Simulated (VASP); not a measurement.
# CdF2 (Fm-3m) in VASP: band structure with PBE

Aim: the band structure of CdF2 with PBE.

Everything below comes from runs of VASP 6.6.1. Logs are shortened: lines on timing, memory, paths and dates and some standing lists are left out, and cuts for length are marked.

### 1 The structure

Symmetry: Fm-3m, No. 225, cubic system. The conventional cell has a = 5.400 Å, b = 5.400 Å, c = 5.400 Å, α = 90.00°, β = 90.00°, γ = 90.00°. Around Cd (site symmetry m-3m) lie 8 F at 2.34 Å. F (site symmetry -43m) has 4 Cd at 2.34 Å as nearest neighbours.

The cell was built by a generator and needn't be a form met in nature.

### 2 Band structure, PBE

INCAR reads:

```
SYSTEM = CdF2
ALGO = Normal
EDIFF = 1E-6
ENCUT = 520
GGA = PE
ISIF = 2
ISMEAR = 0
LASPH = .TRUE.
LCHARG = .FALSE.
LREAL = .FALSE.
LWAVE = .FALSE.
NELM = 100
PREC = Accurate
SIGMA = 0.02
```

KPOINTS reads:

```
k-points
0
G
  12 12 12
  0 0 0
```

POSCAR reads:

```
CdF2
1.0
    0.0000000000      2.7000000000      2.7000000000
    2.7000000000      0.0000000000      2.7000000000
    2.7000000000      2.7000000000      0.0000000000
Cd F
1 2
Direct
    0.0000000000      0.0000000000      0.0000000000
    0.2500000000      0.2500000000      0.2500000000
    0.7500000000      0.7500000000      0.7500000000
```

KPOINTS_OPT reads:

```
path GXWKGLUWLK,UX
15
line-mode
reciprocal
 0.0000000000  0.0000000000  0.0000000000  G
 0.5000000000  0.0000000000  0.5000000000  X

 0.5000000000  0.0000000000  0.5000000000  X
 0.5000000000  0.2500000000  0.7500000000  W

 0.5000000000  0.2500000000  0.7500000000  W
 0.3750000000  0.3750000000  0.7500000000  K

 0.3750000000  0.3750000000  0.7500000000  K
 0.0000000000  0.0000000000  0.0000000000  G

 0.0000000000  0.0000000000  0.0000000000  G
 0.5000000000  0.5000000000  0.5000000000  L

 0.5000000000  0.5000000000  0.5000000000  L
 0.6250000000  0.2500000000  0.6250000000  U

 0.6250000000  0.2500000000  0.6250000000  U
 0.5000000000  0.2500000000  0.7500000000  W

 0.5000000000  0.2500000000  0.7500000000  W
 0.5000000000  0.5000000000  0.5000000000  L

 0.5000000000  0.5000000000  0.5000000000  L
 0.3750000000  0.3750000000  0.7500000000  K

 0.6250000000  0.2500000000  0.6250000000  U
 0.5000000000  0.0000000000  0.5000000000  X
```

Potentials or basis: VASP PAW PBE potentials, release 64 (Cd, F).

Launch:

```
$ cat potpaw_PBE.64/Cd/POTCAR potpaw_PBE.64/F/POTCAR > POTCAR
$ mpirun -np 1 vasp_std > vasp.out
```

OUTCAR:

```text
SYSTEM = CdF2
   EDIFF = 1E-6
   ENCUT = 520
   GGA = PE
   ISIF = 2
   ISMEAR = 0
   LASPH = .TRUE.
   LREAL = .FALSE.
   NELM = 100
   PREC = Accurate

 ion  position               nearest neighbor table
   1  0.000  0.000  0.000-   2 2.34   3 2.34   3 2.34   3 2.34   3 2.34   2 2.34   2 2.34   2 2.34

   2  0.250  0.250  0.250-   1 2.34   1 2.34   1 2.34   1 2.34
   3  0.750  0.750  0.750-   1 2.34   1 2.34   1 2.34   1 2.34

  LATTYP: Found a face centered cubic cell.
 ALAT       =     5.4000000000

  Lattice vectors:

 A1 = (   0.0000000000,   2.7000000000,   2.7000000000)
 A2 = (   2.7000000000,   0.0000000000,   2.7000000000)
 A3 = (   2.7000000000,   2.7000000000,   0.0000000000)

Analysis of symmetry for initial positions (statically):
=====================================================================
 Subroutine PRICEL returns:
 Original cell was already a primitive cell.

 Routine SETGRP: Setting up the symmetry group for a
 face centered cubic supercell.

 Subroutine GETGRP returns: Found 48 space group operations
 (whereof 48 operations were pure point group operations)
 out of a pool of 48 trial point group operations.

The static configuration has the point symmetry O_h .

Analysis of symmetry for dynamics (positions and initial velocities):
=====================================================================
 Subroutine PRICEL returns:
 Original cell was already a primitive cell.

 Routine SETGRP: Setting up the symmetry group for a
 face centered cubic supercell.

 Subroutine GETGRP returns: Found 48 space group operations
 (whereof 48 operations were pure point group operations)
 out of a pool of 48 trial point group operations.

The dynamic configuration has the point symmetry O_h .

 Subroutine INISYM returns: Found 48 space group operations
 (whereof 48 operations are pure point group operations),
 and found     1 'primitive' translations

----------------------------------------------------------------------------------------

                                     Primitive cell

  volume of cell :      39.3660

  direct lattice vectors                    reciprocal lattice vectors
     0.000000000  2.700000000  2.700000000    -0.185185185  0.185185185  0.185185185
     2.700000000  0.000000000  2.700000000     0.185185185 -0.185185185  0.185185185
     2.700000000  2.700000000  0.000000000     0.185185185  0.185185185 -0.185185185

  length of vectors
     3.818376618  3.818376618  3.818376618     0.320750150  0.320750150  0.320750150

  position of ions in fractional coordinates (direct lattice)
     0.000000000  0.000000000  0.000000000
     0.250000000  0.250000000  0.250000000
     0.750000000  0.750000000  0.750000000

  ion indices of the primitive-cell ions
   primitive index   ion index
                 1           1
                 2           2
                 3           3

----------------------------------------------------------------------------------------

 KPOINTS: k-points

Automatic generation of k-mesh.
 Grid dimensions read from file:
 generate k-points for:   12   12   12

 Generating k-lattice:

  Cartesian coordinates                     Fractional coordinates (reciprocal lattice)
    -0.015432099  0.015432099  0.015432099     0.083333333  0.000000000  0.000000000
     0.015432099 -0.015432099  0.015432099     0.000000000  0.083333333  0.000000000
     0.015432099  0.015432099 -0.015432099     0.000000000  0.000000000  0.083333333

  Length of vectors
     0.026729179  0.026729179  0.026729179

  Shift w.r.t. Gamma in fractional coordinates (k-lattice)
     0.000000000  0.000000000  0.000000000

 Subroutine IBZKPT returns following result:
 ===========================================

 Found     72 irreducible k-points:

 Following reciprocal coordinates:
            Coordinates               Weight
  0.000000  0.000000  0.000000      1.000000
  0.083333  0.000000  0.000000      8.000000
  0.166667  0.000000  0.000000      8.000000
  0.250000  0.000000  0.000000      8.000000
  0.333333  0.000000  0.000000      8.000000
  0.416667  0.000000  0.000000      8.000000
[... 16 lines left out ...]
  0.500000  0.166667  0.000000     24.000000
 -0.416667  0.166667  0.000000     24.000000
 [... further k-points ...]
   k-points           NKPTS =     72   k-points in BZ     NKDIM =     72   number of bands    NBANDS=     17
   number of dos      NEDOS =    301   number of ions     NIONS =      3
   total plane-waves  NPLWV =  21952
   dimension x,y,z NGX =    28 NGY =   28 NGZ =   28
   dimension x,y,z NGXF=    56 NGYF=   56 NGZF=   56
   ions per type =               1   2
   NGX,Y,Z   is equivalent  to a cutoff of  12.19, 12.19, 12.19 a.u.
   NGXF,Y,Z  is equivalent  to a cutoff of  24.38, 24.38, 24.38 a.u.
 SYSTEM =  CdF2
   PREC   = accura    normal or accurate (medium, high low for compatibility)
   ISTART =      0    job   : 0-new  1-cont  2-samecut
   ICHARG =      2    charge: 1-file 2-atom 10-const
   ISPIN  =      1    spin polarized calculation?
   LNONCOLLINEAR =      F non collinear calculations
   LSORBIT =      F    spin-orbit coupling
   LASPH  =      T    aspherical Exc in radial PAW
   ENCUT  =  520.0 eV  38.22 Ry    6.18 a.u.   7.10  7.10  7.10*2*pi/ulx,y,z
   NELM   =    100;   NELMIN=  2; NELMDL= -5     # of ELM steps
   EDIFF  = 0.1E-05   stopping-criterion for ELM
   LREAL  =      F    real-space projection
   EDIFFG = 0.1E-04   stopping-criterion for IOM
   NSW    =      0    number of steps for IOM
   IBRION =     -1    ionic relax: 0-MD 1-quasi-New 2-CG
   NFREE  =      0    steps in history (QN), initial steepest desc. (CG)
   ISIF   =      2    stress and relaxation
   ISYM   =      2    0-nonsym 1-usesym 2-fastsym
   POTIM  = 0.5000    time-step for ionic-motion
   TEBEG  =    0.0;   TEEND  =   0.0 temperature during run
   PSTRESS=    0.0 pullay stress
   NELECT =      26.0000    total number of electrons
   NUPDOWN=      -1.0000    fix difference up-down
   EMIN   =  10.00;   EMAX   =-10.00  energy-range for DOS
   EFERMI =   0.00;   METHOD = LEGACY
   ISMEAR =     0;   SIGMA  =   0.02  broadening in eV -4-tet -1-fermi 0-gaus
   EFERMI_NEDOS =   21; number of points for ismear=-14 and -15
   IALGO  =     38    algorithm
   IMIX   =      4    mixing-type and parameters
     AMIX     =   0.40;   BMIX     =  1.00
     AMIX_MAG =   1.60;   BMIX_MAG =  1.00
  volume/ion in A,a.u.               =      13.12        88.55
  Fermi-wavevector in a.u.,A,eV,Ry     =   1.425691  2.694166 27.655145  2.032596
  Thomas-Fermi vector in A             =   2.546048
   LORBIT       =      0    0 simple, 1 ext, 2 COOP (PROOUT), +10 PAW based schemes
   GGA     = PE    functional components
   LHFCALC =     F    Hartree Fock is set to
   AEXX    =    0.0000 exact exchange contribution
   IVDW    =     0    specifies the selected vdW correction
   LEPSILON=     F    determine dielectric tensor
   LRPA    =     F    only Hartree local field effects (RPA)
 non-spin polarized calculation
 Gauss-broadening in eV      SIGMA  =   0.02
  energy-cutoff  :      520.00
  volume of cell :       39.37
 maximum number of plane-waves:      1074
   NGX = 15   NGY = 15   NGZ = 15

 number of electron      25.9999985 magnetization

 Free energy of the ion-electron system (eV)
  ---------------------------------------------------
  ext. energy  EPLUGINS =         0.00000000
  ---------------------------------------------------
  free energy    TOTEN  =       -10.86940546 eV

  energy without entropy =      -10.86940546  energy(sigma->0) =      -10.86940546

 E-fermi :  -1.2137     XC(G=0): -10.3759

 val. band max:       -1.3617508841   @ k =  -0.2500   0.5000   0.2500
 cond. band min:       1.6826086684   @ k =   0.0000   0.0000   0.0000
 fundamental gap:      3.0443595524
 Fermi energy:        -1.2137085455

 k-point     1 :       0.0000    0.0000    0.0000
  band No.  band energies     occupation
      1     -22.1298      2.00000
      2     -21.0436      2.00000
      3      -6.9568      2.00000
      4      -6.9568      2.00000
      5      -6.9568      2.00000
      6      -5.7783      2.00000
[... 9 lines left out ...]
     16      11.3100      0.00000
     17      11.3100      0.00000

 k-point     2 :       0.0833    0.0000    0.0000
  band No.  band energies     occupation
      1     -22.1075      2.00000
      2     -21.0628      2.00000
      3      -6.9302      2.00000
      4      -6.9302      2.00000
      5      -6.8833      2.00000
      6      -5.7868      2.00000
[... 9 lines left out ...]
     16      11.4126      0.00000
     17      11.4126      0.00000

 k-point     3 :       0.1667    0.0000    0.0000
  band No.  band energies     occupation
      1     -22.0449      2.00000
      2     -21.1186      2.00000
      3      -6.8585      2.00000
      4      -6.8585      2.00000
      5      -6.6732      2.00000
      6      -5.8041      2.00000
[... 9 lines left out ...]
     16      11.7020      0.00000
     17      11.7020      0.00000

 k-point     4 :       0.2500    0.0000    0.0000
  band No.  band energies     occupation
      1     -21.9486      2.00000
      2     -21.2049      2.00000
      3      -6.7656      2.00000
      4      -6.7656      2.00000
      5      -6.3571      2.00000
      6      -5.8092      2.00000
[... 9 lines left out ...]
     16      12.1216      0.00000
     17      12.1216      0.00000

 k-point     5 :       0.3333    0.0000    0.0000
  band No.  band energies     occupation
      1     -21.8299      2.00000
      2     -21.3112      2.00000
      3      -6.6848      2.00000
      4      -6.6848      2.00000
      5      -5.9893      2.00000
      6      -5.7826      2.00000
[... 9 lines left out ...]
     16      12.5767      0.00000
     17      12.5767      0.00000

 k-point     6 :       0.4167    0.0000    0.0000
  band No.  band energies     occupation
      1     -21.7016      2.00000
      2     -21.4295      2.00000
      3      -6.6379      2.00000
      4      -6.6379      2.00000
      5      -5.7341      2.00000
      6      -5.7341      2.00000
[... 9 lines left out ...]
     16      12.9389      0.00000
     17      12.9389      0.00000
[... 281 lines left out ...]
 k-point    21 :       0.3333    0.1667    0.0000
  band No.  band energies     occupation
      1     -21.8609      2.00000
      2     -21.2749      2.00000
      3      -6.6193      2.00000
      4      -6.6186      2.00000
      5      -6.1029      2.00000
      6      -6.0303      2.00000
[... 9 lines left out ...]
     16      12.1349      0.00000
     17      12.3445      0.00000

 k-point    22 :       0.4167    0.1667    0.0000
  band No.  band energies     occupation
      1     -21.7531      2.00000
      2     -21.3702      2.00000
      3      -6.5611      2.00000
      4      -6.5432      2.00000
      5      -5.9836      2.00000
      6      -5.8097      2.00000
[... 9 lines left out ...]
     16      12.1658      0.00000
     17      12.6940      0.00000

 k-point    23 :       0.5000    0.1667    0.0000
  band No.  band energies     occupation
      1     -21.6411      2.00000
      2     -21.4740      2.00000
      3      -6.5481      2.00000
      4      -6.4994      2.00000
      5      -5.8675      2.00000
      6      -5.7190      2.00000
[... 9 lines left out ...]
     16      12.0467      0.00000
     17      12.9810      0.00000

 k-point    24 :      -0.4167    0.1667    0.0000
  band No.  band energies     occupation
      1     -21.5990      2.00000
      2     -21.5157      2.00000
      3      -6.5605      2.00000
      4      -6.4857      2.00000
      5      -5.7892      2.00000
      6      -5.7634      2.00000
[... 9 lines left out ...]
     16      11.8679      0.00000
     17      13.1270      0.00000

 [... further k-points ...]

------------------------ aborting loop because EDIFF is reached ----------------------------------------

  FORCE on cell =-STRESS in cart. coord.  units (eV):
  Direction    XX          YY          ZZ          XY          YZ          ZX
  --------------------------------------------------------------------------------------
  -------------------------------------------------------------------------------------
  Total        1.3256337      1.3256337      1.3256337     -0.0000000      0.0000000      0.0000000
  in kB       53.9526547     53.9526547     53.9526547     -0.0000000      0.0000000      0.0000000
  external PRESSURE =      53.9526547 kB  Pullay stress =       0.0000000 kB

 VOLUME and BASIS-vectors are now :
 -----------------------------------------------------------------------------
  energy-cutoff  :      520.00
  volume of cell :       39.37
      direct lattice vectors                 reciprocal lattice vectors
     0.000000000  2.700000000  2.700000000    -0.185185185  0.185185185  0.185185185
     2.700000000  0.000000000  2.700000000     0.185185185 -0.185185185  0.185185185
     2.700000000  2.700000000  0.000000000     0.185185185  0.185185185 -0.185185185

 POSITION                                       TOTAL-FORCE (eV/Angst)
 -----------------------------------------------------------------------------------
      0.00000      0.00000      0.00000         0.000000      0.000000      0.000000
      1.35000      1.35000      1.35000        -0.000000     -0.000000     -0.000000
      4.05000      4.05000      4.05000         0.000000      0.000000      0.000000
 -----------------------------------------------------------------------------------
    total drift:                                0.000000      0.000000      0.000000

  FREE ENERGIE OF THE ION-ELECTRON SYSTEM (eV)
  ---------------------------------------------------
  free  energy   TOTEN  =       -10.8694054618 eV

  energy  without entropy=      -10.8694054618  energy(sigma->0) =      -10.86940546
```

It took 84 s on 1 thread of Intel Xeon Platinum 8259CL at 2.50GHz (Skylake/Cascade Lake), shared host; peak memory 0.21 GiB.

What came out:

```yaml
Free_energy: -10.8694 eV
Pressure: 5.4 GPa
Band_gap_on_the_k_mesh: 3.04 eV, indirect (least direct gap 3.55 eV)
Band_gap_along_the_path: 3.04 eV, indirect (least direct gap 3.55 eV)
```

Levels at the corners of the path, in eV from the valence-band top:
```tsv
point	band 11	band 12	band 13	band 14	band 15	band 16
Γ	-0.51	-0.51	-0.51	3.04	12.67	12.67
X	-0.48	-0.09	-0.09	7.95	9.62	11.91
X	-0.48	-0.09	-0.09	7.95	9.62	11.91
W	-1.51	-0.58	0.00	8.02	11.49	11.64
W	-1.51	-0.58	0.00	8.02	11.49	11.64
K	-0.93	-0.34	-0.20	7.91	10.70	11.11
K	-0.93	-0.34	-0.20	7.91	10.70	11.11
Γ	-0.51	-0.51	-0.51	3.04	12.67	12.67
Γ	-0.51	-0.51	-0.51	3.04	12.67	12.67
L	-1.81	-0.40	-0.40	7.12	9.14	14.44
L	-1.81	-0.40	-0.40	7.12	9.14	14.44
U	-0.93	-0.34	-0.20	7.91	10.70	11.11
U	-0.93	-0.34	-0.20	7.91	10.70	11.11
W	-1.51	-0.58	0.00	8.02	11.49	11.64
W	-1.51	-0.58	0.00	8.02	11.49	11.64
L	-1.81	-0.40	-0.40	7.12	9.14	14.44
L	-1.81	-0.40	-0.40	7.12	9.14	14.44
K	-0.93	-0.34	-0.20	7.91	10.70	11.11
U	-0.93	-0.34	-0.20	7.91	10.70	11.11
X	-0.48	-0.09	-0.09	7.95	9.62	11.91
```

PBE gaps usually lie below the measured ones, often by a third to a half.
